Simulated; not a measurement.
**A Na vacancy in rocksalt NaCl, 63 atoms, charge −1**

All numbers come from an electronic-structure code (PAW, plane waves, no spin–orbit coupling) at the single k point (¼, ¼, ¼) without its symmetry partners. The atoms were relaxed with PBEsol in a fixed cell; other functionals are single points on those atoms unless said otherwise. The valence top and gap of the host come from its small cell on a dense mesh, with the band extrema sought between the mesh points, lined up by the mean potential, PBEsol gap 5.01 eV, HSE06 gap 6.57 eV. The charge correction uses an assumed dielectric constant of 5.9.

Relaxed structure:

```xyz
63
Lattice="11.2000 0.0000 0.0000 0.0000 11.2000 0.0000 0.0000 0.0000 11.2000" Properties=species:S:1:pos:R:3 pbc="T T T"
Cl    2.7914    0.0032   11.1997
Cl    2.7756    0.0033    5.6003
Cl    2.7766    5.6031   11.2000
Cl    2.6849    5.6042    5.5988
Cl    8.4134    0.0024    0.0004
Cl    8.4293    0.0034    5.6005
Cl    8.4293    5.6023    0.0002
Cl    8.5213    5.6033    5.6001
Cl    0.0025    2.7932    0.0005
Cl    0.0024    2.7766    5.6007
Cl    0.0032    8.4142   11.1999
Cl    0.0024    8.4291    5.6000
Cl    5.6017    2.7770    0.0008
Cl    5.6027    2.6844    5.5988
Cl    5.6036    8.4298   11.1998
Cl    5.6019    8.5217    5.6007
Cl    0.0013    0.0036    2.7894
Cl    0.0026    0.0029    8.4111
Cl    0.0036    5.6034    2.7751
Cl    0.0029    5.6025    8.4283
Cl    5.6018    0.0032    2.7737
Cl    5.6027    0.0037    8.4272
Cl    5.6046    5.6042    2.6830
Cl    5.6027    5.6029    8.5189
Cl    2.7911    2.7910    2.7889
Cl    2.7907    2.7921    8.4116
Cl    2.7923    8.4152    2.7878
Cl    2.7909    8.4149    8.4121
Cl    8.4151    2.7920    2.7880
Cl    8.4135    2.7922    8.4120
Cl    8.4160    8.4152    2.7887
Cl    8.4144    8.4153    8.4120
Na    0.0031    0.0038    0.0006
Na    0.0017    0.0024    5.5998
Na    0.0026    5.6039    0.0019
Na    0.0032    5.6019    5.6022
Na    5.6016    0.0035    0.0000
Na    5.6024    0.0031    5.6005
Na    5.6031    5.6032    0.0009
Na    2.8127    2.8156    0.0001
Na    2.8570    2.8580    5.6000
Na    2.8159    8.3903    0.0004
Na    2.8555    8.3504    5.6003
Na    8.3901    2.8138   11.1990
Na    8.3478    2.8580    5.5997
Na    8.3918    8.3906    0.0003
Na    8.3475    8.3485    5.6003
Na    2.8131    0.0033    2.8121
Na    2.8147    0.0038    8.3876
Na    2.8593    5.6024    2.8528
Na    2.8568    5.6035    8.3444
Na    8.3891    0.0037    2.8126
Na    8.3905    0.0034    8.3884
Na    8.3510    5.6039    2.8535
Na    8.3488    5.6042    8.3457
Na    0.0027    2.8161    2.8131
Na    0.0019    2.8144    8.3881
Na    0.0048    8.3911    2.8122
Na    0.0030    8.3907    8.3879
Na    5.6042    2.8577    2.8518
Na    5.6019    2.8581    8.3448
Na    5.6047    8.3499    2.8543
Na    5.6024    8.3486    8.3465
```

Chemical potentials μ are those of reference phases of the elements at zero temperature by the same functional (the usual solids, diamond for C, grey Sn, and the molecules H2, N2, O2, F2, Cl2, Br2 and S8).

| functional | E(defect) − E(host) − Σ nμ + q·E_VBM (eV) | monopole (eV) | alignment (eV) | formation energy at E_F = VBM (eV) | moment (μB) | wall time, shared host |
| --- | --- | --- | --- | --- | --- | --- |
| PBEsol | 4.97 | 0.31 | 0.09 | 5.37 | 0 (no spin) | 2.7 s on NVIDIA GB200 (relaxation) |

(1) Estimate the formation energy and moment that HSE06 gives on these atoms.

(2) How does the monopole term follow by hand for this cubic cell?

HSE06 one-electron levels near the gap (the ten most localised at most), from the host's valence top, not corrected for the charge's images:

```tsv
level (eV)	spin	filling	atoms sharing it	element of the atom with most weight
-0.25	both	2.00	20.9	spread
-0.25	both	2.00	23.1	spread
-0.18	both	2.00	21.0	spread
-0.18	both	2.00	21.2	spread
-0.16	both	2.00	19.1	spread
-0.08	both	2.00	10.4	Cl
0.01	both	2.00	10.2	Cl
0.01	both	2.00	10.2	Cl
0.05	both	2.00	10.9	Cl
0.05	both	2.00	10.9	Cl
```

All elements are taken at their own reference at once; growth conditions shift these energies, within the limits that competing phases set.

One k point and a cell of this size can leave errors of several tenths of an eV in such numbers.

## Answers

(1) 6.32 eV at E_F = VBM (5.92 eV before the monopole term 0.31 eV and the alignment 0.09 eV), moment 0 (no spin).

(2) q²·α·e²/(4πε₀)/(2εL) with the Madelung constant α = 2.837 and e²/4πε₀ = 14.40 eV·Å: 1 × 2.837 × 14.40 / (2 × 5.9 × 11.200) = 0.31 eV.
